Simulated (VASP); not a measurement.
# C: X-ray absorption at a core edge

C, P6_3/mmc (no. 194), 64 atoms in the cell. LDA, X-ray absorption, supercell core hole; PAW potentials C_GW (LDA set).

Element with the hole: C; Shell: 1s; Electrons taken from the shell: 1; Excited electron: added to the valence; Approximation: final; Cell repeated: 4 × 4 × 1; k-point spacing (1/Å): 0.2.

## Input

INCAR:
```
SYSTEM = C
  GGA = CA
  PREC = Normal
  ENCUT = 500
  EDIFF = 1E-5
  LREAL = Auto
  LASPH = .TRUE.
  ALGO = Normal
  NELM = 120
  LWAVE = .FALSE.
  LCHARG = .FALSE.
  ISMEAR = 0
  SIGMA = 0.1
  ICORELEVEL = 2
  CLNT = 1
  CLN = 1
  CLL = 0
  CLZ = 1
  CH_LSPEC = .TRUE.
  CH_SIGMA = 0.3
  CH_NEDOS = 2000
  CH_AMPLIFICATION = 640.0
  NBANDS = 520
```

KPOINTS:
```
Automatic mesh
0
Gamma
  4 4 5
  0 0 0
```

POSCAR:
```
C
1.0
    9.8440000000      0.0000000000      0.0000000000
   -4.9220000000      8.5251540748      0.0000000000
    0.0000000000      0.0000000000      6.7080000000
C C
1 63
Direct
    0.0000000000      0.0000000000      0.2500000000
    0.0000000000      0.2500000000      0.2500000000
    0.0000000000      0.5000000000      0.2500000000
    0.0000000000      0.7500000000      0.2500000000
    0.2500000000      0.0000000000      0.2500000000
    0.2500000000      0.2500000000      0.2500000000
    0.2500000000      0.5000000000      0.2500000000
    0.2500000000      0.7500000000      0.2500000000
    0.5000000000      0.0000000000      0.2500000000
    0.5000000000      0.2500000000      0.2500000000
    0.5000000000      0.5000000000      0.2500000000
    0.5000000000      0.7500000000      0.2500000000
    0.7500000000      0.0000000000      0.2500000000
    0.7500000000      0.2500000000      0.2500000000
    0.7500000000      0.5000000000      0.2500000000
    0.7500000000      0.7500000000      0.2500000000
    0.0000000000      0.0000000000      0.7500000000
    0.0000000000      0.2500000000      0.7500000000
    0.0000000000      0.5000000000      0.7500000000
    0.0000000000      0.7500000000      0.7500000000
    0.2500000000      0.0000000000      0.7500000000
    0.2500000000      0.2500000000      0.7500000000
    0.2500000000      0.5000000000      0.7500000000
    0.2500000000      0.7500000000      0.7500000000
    0.5000000000      0.0000000000      0.7500000000
    0.5000000000      0.2500000000      0.7500000000
    0.5000000000      0.5000000000      0.7500000000
    0.5000000000      0.7500000000      0.7500000000
    0.7500000000      0.0000000000      0.7500000000
    0.7500000000      0.2500000000      0.7500000000
    0.7500000000      0.5000000000      0.7500000000
    0.7500000000      0.7500000000      0.7500000000
    0.0833333333      0.1666666667      0.2500000000
    0.0833333333      0.4166666667      0.2500000000
    0.0833333333      0.6666666667      0.2500000000
    0.0833333333      0.9166666667      0.2500000000
    0.3333333333      0.1666666667      0.2500000000
    0.3333333333      0.4166666667      0.2500000000
    0.3333333333      0.6666666667      0.2500000000
    0.3333333333      0.9166666667      0.2500000000
    0.5833333333      0.1666666667      0.2500000000
    0.5833333333      0.4166666667      0.2500000000
    0.5833333333      0.6666666667      0.2500000000
    0.5833333333      0.9166666667      0.2500000000
    0.8333333333      0.1666666667      0.2500000000
    0.8333333333      0.4166666667      0.2500000000
    0.8333333333      0.6666666667      0.2500000000
    0.8333333333      0.9166666667      0.2500000000
    0.1666666667      0.0833333333      0.7500000000
    0.1666666667      0.3333333333      0.7500000000
    0.1666666667      0.5833333333      0.7500000000
    0.1666666667      0.8333333333      0.7500000000
    0.4166666667      0.0833333333      0.7500000000
    0.4166666667      0.3333333333      0.7500000000
    0.4166666667      0.5833333333      0.7500000000
    0.4166666667      0.8333333333      0.7500000000
    0.6666666667      0.0833333333      0.7500000000
    0.6666666667      0.3333333333      0.7500000000
    0.6666666667      0.5833333333      0.7500000000
    0.6666666667      0.8333333333      0.7500000000
    0.9166666667      0.0833333333      0.7500000000
    0.9166666667      0.3333333333      0.7500000000
    0.9166666667      0.5833333333      0.7500000000
    0.9166666667      0.8333333333      0.7500000000
```

Commands:
```
cat potpaw_LDA.64/C_GW/POTCAR potpaw_LDA.64/C_GW/POTCAR > POTCAR
mpirun -np 4 vasp_std > vasp.out
```

## Result

- Onset on the program's own scale (eV): 275.2
- Main peak above the onset (eV): 7.5

Peaks of the broadened spectrum:

| Above the onset (eV) | Height relative to the largest peak |
|---|---|
| 0.9 | 0.35 |
| 7.5 | 1.00 |
| 10.2 | 0.41 |
| 11.5 | 0.42 |
| 12.9 | 0.38 |
| 15.2 | 0.38 |
| 18.3 | 0.44 |

Spectrum, largest value 1:

| Energy from the onset (eV) | Intensity |
|---|---|
| -3 | 0.00 |
| -2 | 0.00 |
| -1 | 0.01 |
| 0 | 0.16 |
| 1 | 0.35 |
| 2 | 0.17 |
| 3 | 0.13 |
| 4 | 0.12 |
| 5 | 0.12 |
| 6 | 0.25 |
| 7 | 0.81 |
| 8 | 0.87 |
| 9 | 0.43 |
| 10 | 0.41 |
| 11 | 0.41 |
| 12 | 0.41 |
| 13 | 0.38 |
| 14 | 0.37 |
| 15 | 0.38 |
| 16 | 0.36 |
| 17 | 0.31 |
| 18 | 0.42 |
| 19 | 0.36 |
| 20 | 0.20 |

The onset is where the spectrum, broadened by 0.6 eV, first reaches half the height of its first peak; its absolute energy rests on the level of a frozen core, so only differences between like runs count.

VASP 6.6.1 took 730 s on 4 cores (AMD EPYC 9R45 (Zen 5)), a shared host.
